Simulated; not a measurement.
**BiF3-type GdBr3**

Method: PBE, scalar-relativistic; collinear spin; PAW, 420 eV, 10×10×10 k-mesh, Gaussian smearing of 0.05 eV; PAW files: the program's generated set soft_2.

```
Gd Br
1.0
     0.00000    3.72863    3.72863
     3.72863    0.00000    3.72863
     3.72863    3.72863    0.00000
Gd Br
1 3
Direct
  0.00000 0.00000 0.00000
  0.50000 0.50000 0.50000
  0.25000 0.25000 0.25000
  0.75000 0.75000 0.75000
```

This is a trial structure; measured cells of the compound in the Crystallography Open Database are in space group C2/m.

Magnetic state: ferromagnetic, site spin moments Gd 6.86; Br 0.06 μB.

The geometry was relaxed with PBE and stays fixed; the gap of the first row includes a band path, the others are on their meshes. A negative pressure means that the level wants a smaller cell.

```csv
level,k-mesh,gap (eV),P (GPa),largest spin moment (μB),f electrons (Löwdin),rough cost (core-min)
PBE,10×10×10,0.41,-0.1,6.86,7.22,–
```

**Question.** Give the gap, the largest spin moment and the pressure for PBE with spin–orbit coupling, moments started along [001] (10×10×10).

**Answer.** Gap 0.16 eV, pressure 0.0 GPa, largest spin moment 6.51 μB; cost roughly 12 core-minutes. On the Gd 4f shell the spin moment is 6.73 μB and the orbital moment 0.18 μB, parallel to it, 6.91 μB net (projected on atomic orbitals, along the moments' axis).

**Question.** What do the gap, the largest spin moment and the pressure become under r²SCAN (10×10×10, 500 eV)?

**Answer.** Gap 1.00 eV, pressure -1.0 GPa, largest spin moment 7.00 μB; cost of the order of 80 core-seconds.

**Question.** And under LDA (10×10×10): gap, the largest spin moment, pressure?

**Answer.** Gap 0.37 eV, pressure -5.0 GPa, largest spin moment 6.84 μB.

**Question.** Give the gap, the largest spin moment and the pressure for PBEsol (10×10×10).

**Answer.** Gap 0.41 eV, pressure -3.2 GPa, largest spin moment 6.86 μB.

**Reading the ladder.**

To first order a pressure P at this geometry moves the equilibrium volume by ΔV/V ≈ P/B0, with B0 = 47 GPa from PBE's equation of state: r²SCAN −0.96/47.2 = −2.0 %, about 25.4 Å³/atom; PBEsol −3.20/47.2 = −6.8 %, about 24.2 Å³/atom; LDA −5.05/47.2 = −10.7 %, about 23.1 Å³/atom (from 25.92). These are estimates, not relaxations, and those over 6 % overshoot where the cell shrinks, since it stiffens.

The pressures rise from LDA over PBEsol to PBE. The gradient terms favour an uneven density and so weaken the binding; PBEsol's are smaller than PBE's, and LDA has none.

Spin–orbit coupling narrows the gap on the mesh by 0.24 eV: it mixes and splits the levels near the band edges, and the outer parts move into the gap.

Site moments are integrated over atomic spheres, and over Gaussian weights of 0.5 Å with spin–orbit coupling, which catches less, so rows with and without it don't compare exactly; the coupling itself also lowers spin moments.

Semilocal functionals without a U place occupied f levels too high and empty ones too low, so gaps that touch them come out too small. The run wasn't fully tested for a lower electronic state.

Levels after the first row that show no cost went on from its state.

Pressures are a third of the stress tensor's trace; costs are rough, on shared cores (Arm Neoverse V1).
